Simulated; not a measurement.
Theory: DFT PBE, scalar-relativistic, plane waves, PAW. Several structures of Ag₂PdS₂ were relaxed, and the powder pattern of one of them was computed from 10° to 70° in 2θ (λ = 1.5406 Å; lines under 1 % are left out).

Cu Kα1 powder pattern (kinematic, no thermal factors).
```json
{"2θ (°)": "20.37", "relative intensity": "100"}
{"2θ (°)": "21.38", "relative intensity": "17"}
{"2θ (°)": "24.94", "relative intensity": "4"}
{"2θ (°)": "33.08", "relative intensity": "70"}
{"2θ (°)": "35.05", "relative intensity": "58"}
{"2θ (°)": "36.06", "relative intensity": "53"}
{"2θ (°)": "36.88", "relative intensity": "3"}
{"2θ (°)": "37.13", "relative intensity": "73"}
{"2θ (°)": "41.43", "relative intensity": "5"}
{"2θ (°)": "41.77", "relative intensity": "30"}
{"2θ (°)": "42.30", "relative intensity": "5"}
{"2θ (°)": "43.55", "relative intensity": "5"}
{"2θ (°)": "50.84", "relative intensity": "13"}
{"2θ (°)": "51.17", "relative intensity": "36"}
{"2θ (°)": "51.98", "relative intensity": "53"}
{"2θ (°)": "52.54", "relative intensity": "2"}
{"2θ (°)": "54.92", "relative intensity": "7"}
{"2θ (°)": "56.07", "relative intensity": "4"}
{"2θ (°)": "57.08", "relative intensity": "4"}
{"2θ (°)": "57.78", "relative intensity": "4"}
{"2θ (°)": "58.36", "relative intensity": "11"}
{"2θ (°)": "58.53", "relative intensity": "3"}
{"2θ (°)": "61.63", "relative intensity": "11"}
{"2θ (°)": "62.95", "relative intensity": "10"}
{"2θ (°)": "65.54", "relative intensity": "12"}
{"2θ (°)": "67.48", "relative intensity": "7"}
{"2θ (°)": "67.62", "relative intensity": "3"}
{"2θ (°)": "69.40", "relative intensity": "4"}
```

Question: Which structure gives it?
A.

```cif
data_structure
_symmetry_space_group_name_H-M 'Pmmn:1'
_symmetry_Int_Tables_number 59
_cell_length_a 5.1156
_cell_length_b 8.3063
_cell_length_c 4.9773
_cell_angle_alpha 90.000
_cell_angle_beta 90.000
_cell_angle_gamma 90.000
_cell_volume 211.49
loop_
_atom_site_label
_atom_site_type_symbol
_atom_site_symmetry_multiplicity
_atom_site_Wyckoff_symbol
_atom_site_fract_x
_atom_site_fract_y
_atom_site_fract_z
_atom_site_occupancy
Ag1 Ag 4 e 0.00000 0.68679 0.75071 1
Pd1 Pd 2 b 0.00000 0.50000 0.26616 1
S1 S 4 e 0.00000 0.22608 0.24278 1
```

B.

```cif
data_structure
_symmetry_space_group_name_H-M 'I-4m2'
_symmetry_Int_Tables_number 119
_cell_length_a 4.9851
_cell_length_b 4.9851
_cell_length_c 8.7620
_cell_angle_alpha 90.000
_cell_angle_beta 90.000
_cell_angle_gamma 90.000
_cell_volume 217.74
loop_
_atom_site_label
_atom_site_type_symbol
_atom_site_symmetry_multiplicity
_atom_site_Wyckoff_symbol
_atom_site_fract_x
_atom_site_fract_y
_atom_site_fract_z
_atom_site_occupancy
Ag1 Ag 2 c 0.00000 0.50000 0.25000 1
Ag2 Ag 2 a 0.00000 0.00000 0.00000 1
Pd1 Pd 2 d 0.50000 0.00000 0.25000 1
S1 S 4 e 0.50000 0.50000 0.22744 1
```

C.

```cif
data_structure
_symmetry_space_group_name_H-M 'P-3m1'
_symmetry_Int_Tables_number 164
_cell_length_a 3.4513
_cell_length_b 3.4513
_cell_length_c 8.8804
_cell_angle_alpha 90.000
_cell_angle_beta 90.000
_cell_angle_gamma 120.000
_cell_volume 91.61
loop_
_atom_site_label
_atom_site_type_symbol
_atom_site_symmetry_multiplicity
_atom_site_Wyckoff_symbol
_atom_site_fract_x
_atom_site_fract_y
_atom_site_fract_z
_atom_site_occupancy
Ag1 Ag 2 d 0.33333 0.66667 0.61481 1
Pd1 Pd 1 a 0.00000 0.00000 0.00000 1
S1 S 2 d 0.66667 0.33333 0.84166 1
```

D.

```cif
data_structure
_symmetry_space_group_name_H-M 'Pnnm'
_symmetry_Int_Tables_number 58
_cell_length_a 5.2039
_cell_length_b 10.7015
_cell_length_c 3.4923
_cell_angle_alpha 90.000
_cell_angle_beta 90.000
_cell_angle_gamma 90.000
_cell_volume 194.48
loop_
_atom_site_label
_atom_site_type_symbol
_atom_site_symmetry_multiplicity
_atom_site_Wyckoff_symbol
_atom_site_fract_x
_atom_site_fract_y
_atom_site_fract_z
_atom_site_occupancy
Ag1 Ag 4 g 0.97302 0.63311 0.00000 1
Pd1 Pd 2 b 0.00000 0.00000 0.50000 1
S1 S 4 g 0.86486 0.86575 0.00000 1
```

Answer: A. Its strongest line, at 2θ = 20.37°, has d = λ/(2 sin θ) = 4.356 Å and is the (1 1 0) reflection of the conventional Pmmn cell with a = 5.116 Å, b = 8.306 Å, c = 4.977 Å. The others have their strongest lines at 32.6° (B); 36.2° (C); 46.1° (D).

The cells needn't be stable.
